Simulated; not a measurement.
The calculation used DFT PBE, scalar-relativistic, plane waves, PAW. All cells share a 420 eV cutoff and Γ-centred k meshes spaced at most about 0.3 Å⁻¹ (2π included). No spin polarisation.

Temperature and zero-point effects are left out.

Task: Order these relaxed structures of CdF2 by energy, lowest first, with the energy over the lowest of them.
1.

```
Cd F
1.0
     4.29545    0.00000    0.00000
     0.00000    4.29545    0.00000
     0.00000    0.00000    8.51771
Cd F
2 4
Direct
  0.00000 0.00000 0.00000
  0.00000 0.00000 0.50000
  0.50000 0.00000 0.00000
  0.00000 0.50000 0.50000
  0.00000 0.00000 0.25000
  0.00000 0.00000 0.75000
```

2.

```
Cd F
1.0
     3.35048    0.00000    0.00000
    -1.67524    2.90160    0.00000
     0.00000    0.00000   10.13619
Cd F
2 4
Direct
  0.33333 0.66667 0.25000
  0.66667 0.33333 0.75000
  0.33333 0.66667 0.62704
  0.66667 0.33333 0.12704
  0.33333 0.66667 0.87296
  0.66667 0.33333 0.37296
```

3.

```
Cd F
1.0
     3.78063    0.00000    0.00000
     0.00000    3.78063    0.00000
     0.00000    0.00000    3.29561
Cd F
1 2
Direct
  0.00000 0.00000 0.00000
  0.50000 0.00000 0.33105
  0.00000 0.50000 0.66895
```

4.

```
Cd F
1.0
     1.79277    1.03506    8.43008
    -1.79277    1.03506    8.43008
     0.00000   -2.07012    8.43008
Cd F
2 4
Direct
  0.00000 0.00000 0.00000
  0.50000 0.50000 0.50000
  0.12823 0.12823 0.12823
  0.87177 0.87177 0.87177
  0.29519 0.29519 0.29519
  0.70481 0.70481 0.70481
```

Result: 4 (0 meV/atom), 3 (108 meV/atom), 2 (193 meV/atom), 1 (248 meV/atom). Forms: cell 4 R-3m; cell 3 P-4m2; cell 2 2H molybdenite type, P6_3/mmc; cell 1 P4_2/mmc. Counting F atoms around Cd (those within 1.25 times the shortest such distance or 1.15 times the sum of covalent radii, 1.27 where that leaves under three): cell 4 has Cd 6; cell 3 has Cd 4; cell 2 has Cd 6; cell 1 has Cd 4. All come from invented guesses. Shaken at random and relaxed again, cell 3 falls into a cell with the fluorite type, space group Fm-3m (No. 225), 167 meV/atom lower and the lowest form computed, so it is a saddle point or a shallow minimum.

No dispersion correction is applied, so the spacing and binding between layers, chains or molecules are poorly described (R-3m, P6_3/mmc), and this can change margins and order among such cells. Cells without such a test can be saddle points. Some types were kept out of the candidates beforehand, so the set may lack a known form.
